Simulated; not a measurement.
Theory: DFT PBE, scalar-relativistic, plane waves, PAW. All cells share a 420 eV cutoff and Γ-centred k meshes spaced at most about 0.3 Å⁻¹ (about 0.25 or finer for metals, 2π included). Collinear spin in cells that started with moments and kept them past the coarse steps, no spin elsewhere.

Temperature and zero-point effects are left out. All come from trial cells, and lower structures may exist.

Question: Order these relaxed structures of NiPt₃ by energy, lowest first, with the energy over the lowest of them.
A.

Space group P4/mmm (No. 123). a = 2.767 Å, b = 2.767 Å, c = 7.599 Å, α = 90.00°, β = 90.00°, γ = 90.00°
```
atom  site  symmetry       x       y       z
  Ni    1c     4/mmm  0.5000  0.5000  0.0000
  Pt    2g       4mm  0.0000  0.0000  0.7705
  Pt    1d     4/mmm  0.5000  0.5000  0.5000
```

B.

Space group P-6m2 (No. 187). a = 2.746 Å, b = 2.746 Å, c = 9.033 Å, α = 90.00°, β = 90.00°, γ = 120.00°
```
atom  site  symmetry       x       y       z
  Ni    1a      -6m2  0.0000  0.0000  0.0000
  Pt    1b      -6m2  0.0000  0.0000  0.5000
  Pt    2h       3m. 0.3333  0.6667  0.2319
```

Answer: A (0 meV/atom), B (74 meV/atom). Forms: A Ni and Pt ordered on fcc sites, P4/mmm, moments up to 0.9 μB; B Ni and Pt ordered on hcp sites, P-6m2, moments up to 0.9 μB. Counting all near atoms (those within 1.25 times the shortest distance at each site): A has Ni 12, Pt 12; B has Ni 12, Pt 12.

These runs have no spin–orbit coupling, which can matter for Pt. The magnetic state reached may not be the lowest. Cells relaxed within their symmetry can be saddle points. Some types were kept out of the candidates beforehand, so the set may lack a known form.

Run times: of two of the runs behind this (PBE cell relaxation; inputs of 4 atoms), the shorter took 3.4 min of wall time and the longer 4 min, on one thread of Intel Xeon 6975P-C (Granite Rapids). Launch command: `dft run input.yaml --threads 1 --pin off --max-ram 2560MiB --backend cpu --events-out ev --progress --plain --runs-dir out`. The hosts were shared with other jobs. The program was a development build.
